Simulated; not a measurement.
## SnO2 under strain: Quadrupolar parameters

The cell is a refined structure from the COD, relaxed with PBE at fixed cell and then changed (z compressed by 2 %, ions relaxed).

```xyz
6
Lattice="4.7380 0.0000 0.0000 0.0000 4.7380 0.0000 0.0000 0.0000 3.1228" Properties=species:S:1:pos:R:3 pbc="T T T"
Sn    0.0000    0.0000    0.0000
Sn    2.3690    2.3690    1.5614
O     1.4418    1.4418    0.0000
O     0.9272    3.8108    1.5614
O     3.2962    3.2962    0.0000
O     3.8108    0.9272    1.5614
```

Atom numbers follow the list; atoms alike are taken as one site, whose name carries the number of the first.

Method: Kohn–Sham DFT, PBE, plane waves and PAW, scalar-relativistic, 420 eV cutoff, Γ-centred 7×7×9 k-points, Fermi–Dirac smearing 0.02 eV.

Conventions: |V_zz| ≥ |V_yy| ≥ |V_xx|, η = (V_xx − V_yy)/V_zz, C_Q = eQV_zz/h. ν_Q = 3|C_Q|/[2I(2I − 1)].

O-17: I = 5/2, Q = -25.58 mb. Nuclear quadrupole moments: year-2017 set (Pyykkö).

Problem. Which values are expected at the nuclei?

Solution. 

```csv
site,atoms (order as listed),first shell,C_Q (MHz),η,ν_Q (MHz)
O,"3, 4, 5, 6",3 Sn at 2.04 Å,6.42,0.19,0.963
```

At O V_zz stands upright on the plane through its three neighbours (within 1°).

Sn has no stable isotope with a ground-state quadrupole moment in the table, so these sites are left out.

Without spin–orbit coupling (the program notes it for Sn) the gradients can shift by some per cent, and by up to a factor of two, as the program warns. At this changed cell the PBE pressure is 16 GPa.

The run behind this (6 atoms in its input) took 12 s on one thread of Intel Xeon 6975P-C (Granite Rapids), with a peak memory of 0.47 GiB. The command was `dft run input.yaml --threads 1 --pin off --max-ram 3072MiB --backend cpu --events-out ev --progress --plain --runs-dir out`. The host was shared, and the program was a development build.
